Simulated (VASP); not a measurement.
**VASP 6.6.1 run: BeSe**

INCAR

```
GGA = PE
SIGMA = 1
ENCUT = 520
LREAL = .FALSE.
LCHARG = .FALSE.
NBANDS = 11
NSW = 0
ISIF = 2
ISMEAR = 1
NELM = 87
PREC = Accurate
IBRION = -1
LASPH = .TRUE.
LWAVE = .FALSE.
EDIFF = 1E-7
```

KPOINTS

```
KPOINTS created by Atomic Simulation Environment
0
Gamma
8 8 8
0 0 0
```

POSCAR

```
Be Se
 1.0000000000000000
    -0.0099369862000000    2.5810353763000000    2.5810353763000000
     2.5810353763000000   -0.0099369862000000    2.5810353763000000
     2.5710983901000000    2.5710983901000000    0.0000000000000000
 Be  Se
   1   1
Cartesian
 -0.0000000000000000 -0.0000000000000000 -0.0019870982556248
  1.2855491950500000  1.2855491950500000  1.2925047864056247
```

The recommended PBE PAW datasets give the neutral cell 8 valence electrons.

Command

```
mpirun -np 1 vasp_std
```

Question: How does this run end, and what does it give?

Answer: It converged. Results: gap between bands v and c on the k mesh 2.62 eV; least direct gap on the k mesh 4.26 eV; pressure 0.6 GPa. Band v is the last that the valence electrons fill when counted band by band, and c is the next.

OSZICAR

```
N       E                     dE             d eps       ncg     rms          rms(c)
DAV:   1     0.215148685848E+02    0.21515E+02   -0.36004E+03  2090   0.606E+02
DAV:   2    -0.771680169187E+01   -0.29232E+02   -0.28227E+02  2762   0.107E+02
DAV:   3    -0.894459860394E+01   -0.12278E+01   -0.12241E+01  2721   0.227E+01
DAV:   4    -0.894967150462E+01   -0.50729E-02   -0.50725E-02  2471   0.165E+00
DAV:   5    -0.894968786434E+01   -0.16360E-04   -0.16360E-04  2654   0.964E-02    0.334E+00
DAV:   6    -0.886615300343E+01    0.83535E-01   -0.45880E-02  2438   0.112E+00    0.208E+00
DAV:   7    -0.883474718544E+01    0.31406E-01   -0.86836E-02  2626   0.153E+00    0.238E-01
DAV:   8    -0.883584337042E+01   -0.10962E-02   -0.25060E-03  2318   0.291E-01    0.499E-02
DAV:   9    -0.883600186976E+01   -0.15850E-03   -0.16518E-04  2735   0.835E-02    0.274E-02
DAV:  10    -0.883601304774E+01   -0.11178E-04   -0.14947E-05  2394   0.208E-02    0.506E-03
DAV:  11    -0.883601687286E+01   -0.38251E-05   -0.57309E-06  2565   0.135E-02    0.242E-03
DAV:  12    -0.883601694034E+01   -0.67480E-07   -0.22435E-07  2547   0.295E-03
   1 F= -.88360169E+01 E0= -.88584440E+01  d E =0.672812E-01
```

Standard output (part)

```
POSCAR found type information on POSCAR BeSe
 POSCAR found :  2 types and       2 ions
 LDA part: xc-table for (Slater+PW92), standard interpolation
 POSCAR, INCAR and KPOINTS ok, starting setup
 WAVECAR not read
 entering main loop
```

One setting is odd (smearing far too wide), but here it hardly changes the result.

On sound settings PBE gives a gap of 2.61 eV on its mesh and a pressure of 0.9 GPa for the intended cell. This run's energy (σ→0) differs from it by 0 meV an atom.

The VASP run behind this (2 atoms in its input) took 34 s of wall time on one MPI rank of Intel Xeon Platinum 8488C. The host was shared with other jobs, which can slow a run.
